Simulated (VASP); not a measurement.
CaScC3, 5 atoms in the cell. It takes space group Pm-3m (No. 221, cubic). The conventional cell has a = 4.251 Å, b = 4.251 Å, c = 4.251 Å, α = 90.00°, β = 90.00°, γ = 90.00°. Ca (site symmetry m-3m) has 12 C at 3.01 Å as nearest neighbours. Sc (site symmetry m-3m) is surrounded by 6 C at 2.13 Å. C (site symmetry 4/mmm) is surrounded by 2 Sc at 2.13 Å. The cell was built by a generator and needn't be a form met in nature. The cell isn't the ideal one: species swapped into the RbCuBr3 type (Pm-3m, No. 221).

| Property | Result |
| --- | --- |
| Program | VASP 6.6.1 |
| Task | single point |
| Functional | PBE |
| Potentials or basis | VASP PAW PBE potentials, release 64 (Ca_sv, Sc_sv, C) |
| Cutoff | 520 eV |
| k mesh | 10 × 10 × 10 |
| Occupations | gaussian, width 0.1 eV |
| Spin | no spin polarisation |
| Dipole correction | no |
| Further INCAR settings | ALGO = Normal; EDIFF = 1e-06; NBANDS = 24 |

Potentials or basis: VASP PAW PBE potentials, release 64 (Ca_sv, Sc_sv, C).

Launch:

```bash
$ cat potpaw_PBE.64/Ca_sv/POTCAR potpaw_PBE.64/Sc_sv/POTCAR potpaw_PBE.64/C/POTCAR > POTCAR
$ mpirun -np 1 vasp_std > vasp.out
```

Hardware: 1 thread of Intel(R) Xeon(R) 6975P-C (Granite Rapids), with other jobs on the host.

Question: Estimate the wall time of this run.

Answer: Run time: 26 s on 1 thread of Intel(R) Xeon(R) 6975P-C (Granite Rapids), with other jobs on the host, peak memory 0.25 GiB. Counts: scf iterations 12, k points 56.
